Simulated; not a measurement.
Method: DFT PBE, scalar-relativistic, plane waves, PAW. Settings: cutoff 420 eV, Γ-centred meshes spaced at most about 0.3 Å⁻¹, and about 0.25 Å⁻¹ or finer for metals (2π included), Gaussian smearing. No spin polarisation.

These are static total energies at zero pressure.

Two relaxed structures of Na₃GeBH₂:

1.

Space group P-62m (No. 189). a = 6.986 Å, b = 6.986 Å, c = 3.727 Å, α = 90.00°, β = 90.00°, γ = 120.00°
```csv
atom,site,symmetry,x,y,z
Na,3f,m2m,0.4097,0.0000,0.0000
Ge,1b,-62m,0.0000,0.0000,0.5000
B,1a,-62m,0.0000,0.0000,0.0000
H,2c,-6..,0.3333,0.6667,0.0000
```

2.

Space group Cm (No. 8). a = 8.188 Å, b = 7.300 Å, c = 5.126 Å, α = 90.00°, β = 128.02°, γ = 90.00°
```tsv
atom	site	symmetry	x	y	z
Na	4b	1	0.2353	0.7197	0.8861
Na	2a	m	0.8009	0.5000	0.4474
Ge	2a	m	0.0837	0.5000	0.2251
B	2a	m	0.3891	0.5000	0.5946
H	2a	m	0.4718	0.5000	0.8961
H	2a	m	0.5270	0.5000	0.5625
```

Question: Which would you expect to be lower, and how large is the difference?

Answer: Cell 2 is lower, by 261 meV/atom. Cell 1 has space group P-62m (No. 189), 22.5 Å³/atom and no gap on its mesh; cell 2 has space group Cm (No. 8), 17.2 Å³/atom and no gap. Counting B, Ge or Na atoms around H (for each partner element, those within 1.25 times its shortest distance or 1.15 times the sum of covalent radii, where it is the nearest in units of that sum or under 1.3; a plus sign parts groups by distance over the sum of covalent radii; a slash parts the counts of unlike sites), cell 1 has H 3 and cell 2 has H 1+3/1+3+2. The denser one is the lower, and pressure would at first widen the difference. Both come from invented guesses.

With hydrogen, zero-point motion can shift such differences by 10 meV/atom or more. Cells relaxed within their symmetry can be saddle points.
